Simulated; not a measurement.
The calculation used DFT PBE, scalar-relativistic, plane waves, PAW, and for the lanthanide a 4f-in-core norm-conserving potential. All cells share a 690 eV cutoff and Γ-centred k meshes spaced at most about 0.3 Å⁻¹ (about 0.25 or finer for metals, 2π included). No spin polarisation.

Temperature and zero-point effects are left out.

Compare these two cells of SmZn, each relaxed at this level.

A.

```yaml
crystal:
  lattice:
    - [3.86012, 0.00000, 0.00000]
    - [0.00000, 3.86012, 0.00000]
    - [0.00000, 0.00000, 6.71844]
  atoms:
    - { symbol: Sm, position: [0.50000, 0.00000, 0.16917] }
    - { symbol: Sm, position: [0.00000, 0.50000, 0.83083] }
    - { symbol: Zn, position: [0.50000, 0.00000, 0.62047] }
    - { symbol: Zn, position: [0.00000, 0.50000, 0.37953] }
```

B.

```yaml
crystal:
  lattice:
    - [3.57585, 0.00000, 0.00000]
    - [-1.78792, 3.09678, 0.00000]
    - [0.00000, 0.00000, 4.66776]
  atoms:
    - { symbol: Sm, position: [0.00000, 0.00000, 0.00000] }
    - { symbol: Zn, position: [0.33333, 0.66667, 0.50000] }
```

Question: Which would you expect to be lower, and how large is the difference?

Answer: A is lower, by 72 meV/atom. A has space group P4/nmm (No. 129), 25.0 Å³/atom and no gap on its mesh; B has space group P-6m2 (No. 187), 25.8 Å³/atom and no gap. Counting all near atoms (those within 1.25 times the shortest distance at each site; a plus sign parts nearer from farther groups), A has Sm 5+5, Zn 9+1 and B has Sm 6+6, Zn 6+6. The denser one is the lower, and pressure would at first widen the difference. In A, Sm has 5 Zn at 3.03–3.07 Å, 4 Sm at 3.55 Å, 1 Zn at 3.69 Å and 4 Sm at 3.86 Å; Zn is surrounded by 5 Sm at 3.03–3.07 Å, 4 Zn at 3.17 Å, 1 Sm at 3.69 Å and 4 Zn at 3.86 Å. In B, around Sm lie 6 Zn at 3.12 Å and 6 Sm at 3.58 Å; Zn is surrounded by 6 Sm at 3.12 Å and 6 Zn at 3.58 Å. Both come from invented guesses. The lowest form computed isn't among them: it has the caesium chloride type, space group Pm-3m (No. 221), 23.8 Å³/atom, is reached from a cell as deposited in COD and lies 212 meV/atom below the best shown.

Cells relaxed within their symmetry can be saddle points. Some structure types and database cells were kept out of the candidates from the start, so a known form may be missing.

The lanthanide is trivalent by construction, without f bands, f moments or other valences.
